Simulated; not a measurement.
input.yaml

```yaml
crystal:
  lattice:
    - [0.0, 2.8602066649, 2.8602066649]
    - [2.8602066649, 0.0, 2.8602066649]
    - [2.8602066649, 2.8602066649, 0.0]
  atoms:
    - { symbol: Ir, position: [0.125, 0.125, 0.125] }
    - { symbol: Ir, position: [0.875, 0.875, 0.875] }
hamiltonian:
  xc: pbesol
  pseudopotentials:
    kind: paw
    paw:
      Ir: "pseudopotentials/Ir.paw"
basis:
  ecutwfc: 420
  fft_grid_basis: typed
kpoints:
  mp_grid: { grid: [11, 11, 11], shift: [0, 0, 0] }
magnetization:
  spin_polarized: false
scf:
  occupations: { method: fermi_dirac, width: 0.1 }
  lower_state_search: "off"
output:
  stress: true
```

Output

```
Warning: the record states the generating functional pbe (its physics header spells it `PBE`), which answers neither for hamiltonian.xc's functional nor for the pbesol family's — results may be inconsistent (PPs are generated against a specific XC)
Engine: dft, aarch64-unknown-linux-gnu
Pseudopotentials: kind: paw
Pseudopotential: Ir, paw, valence charge 17, recommended cutoff 420 eV (normal) 
Functional definition: PBEsol
  exchange = pbesol_x
  correlation = pbesol_c
Crystal: 2 atoms, lattice volume = 46.797 Å³
Basis set: ecut = 420 eV, 941 PW (Γ)
Bands: 21, of which v1, the nominal top of the filled ones, is band 17 counted from 1 (16 counted from 0)
Symmetry: 48 space group operations
Space group: Fd-3m (ITA 227), of the structure as read, at distance tolerance 3.6e-5 Å
k-points: 56 of 1331
Non-local potential: Ir, projectors of the file, l = 0: 3, l = 1: 2, l = 2: 2, l = 3: 1
PAW form: soft (Blöchl's): semilocal exchange-correlation on the pseudo side does not see the compensation charge
PAW frozen core: Ir, regenerated for the run's functional, and the local potential with it (the file was generated under x = pbe(κ = 0.804, μ = 0.2195149727645171), c = pbe(β = 0.06672455060314922))
PAW one-centre angular grid: Ir, 590 points (default); XC on 64 Gauss nodes
Initial density: superposition of atomic densities (neutral atoms: chi_scale 0, normalization atom), corrected by the library's trained network
Initial wavefunctions: pseudopotential atomic-orbital guess
Functional: x = pbesol(κ = 0.804, μ = 0.12345679012345678), c = pbesol(β = 0.046)
SCF iter   1: F=—  HF=-23595.374823 eV  |F-HF|=—  |Δ(HF+E_count)|=         —  Δρ=8.72e-3  dr2=1.23e-2  ethr=1.77e-3  ⟨swp⟩=5.3  Hψ=4843  notcnv=0
SCF iter   2: F=—  HF=-23595.376445 eV  |F-HF|=—  |Δ(HF+E_count)|=   1.62e-3  Δρ=1.18e-3  dr2=3.90e-4  ethr=3.61e-5  ⟨swp⟩=2.0  Hψ=2073  notcnv=0
SCF iter   3: F=—  HF=-23595.376460 eV  |F-HF|=—  |Δ(HF+E_count)|=   1.50e-5  Δρ=3.34e-4  dr2=5.73e-5  ethr=1.15e-6  ⟨swp⟩=2.8  Hψ=2325  notcnv=0
SCF iter   4: F=—  HF=-23595.376453 eV  |F-HF|=—  |Δ(HF+E_count)|=   6.84e-6  Δρ=9.56e-5  dr2=3.03e-6  ethr=1.68e-7  ⟨swp⟩=2.9  Hψ=2244  notcnv=0
SCF iter   5: F=—  HF=-23595.376453 eV  |F-HF|=—  |Δ(HF+E_count)|=   2.78e-7  Δρ=2.42e-5  dr2=1.36e-7  ethr=8.91e-9  ⟨swp⟩=3.0  Hψ=2391  notcnv=0
SCF iter   6: F=-23595.376453 eV  HF=-23595.376453 eV  |F-HF|=4.95e-10  |Δ(HF+E_count)|=   3.17e-8  Δρ=3.97e-6  dr2=4.20e-9  ethr=2.94e-10  ⟨swp⟩=4.0  Hψ=3789  notcnv=0
SCF 1 converged in 6 iterations: F = -23595.376453 eV  dr2 = 4.20e-9
SCF converged after 6 iterations
Free energy (F): -23595.376453 eV
Harris-Foulkes:  -23595.376453 eV  (|F-HF|=4.95e-10)
Internal energy: -23595.294193 eV  (E = F + TS)
E sigma→0 (E₀):  -23595.335323 eV
Entropy (-TS):   -0.082260 eV (-41.130 meV/atom)
Fermi energy:    13.404012 eV
--- Per-component energies (eV) ---
  E_band       = -570.233910
  E_kinetic    = 1233.144811
  E_local      = -3824.331728  (includes V_loc(G=0)·N_el)
  E_nonlocal   = 154.693899
  E_hartree    = 1462.714975
  E_xc         = -525.713451
  E_vxc        = -589.736580  (∫ρ·V_xc dr)
  E_paw        = -18177.534947  (= ΣΔE_a)
  E_vpaw       = -469.433841  (= ΣTr[D̂ρ^β])
  E_aug_tail   = 0.000118  (compensation charges beyond the density's cutoff)
  E_ewald      = -3918.798439
  E_core_change = 0.530570  (= ΣΔE_core)
  E_smearing   = -0.082260  (= −TS)
  E_closure    = -0.000000  (closes the sum)
  Σ components = -23595.376453   (vs F -23595.376453, Δ=0.00e0)
--- Stress (GPa, compression-positive) ---
      -17.580801      -0.000000      -0.000000
       -0.000000     -17.580801       0.000000
        0.000000      -0.000000     -17.580801
  P = ⅓ Tr σ = -17.5808 GPa (-175.808 kbar)
```

Cost: the PBEsol equation of state behind this (2 atoms in its input) took 1.1 s on 2 threads (processor not recorded). The program was a development build.
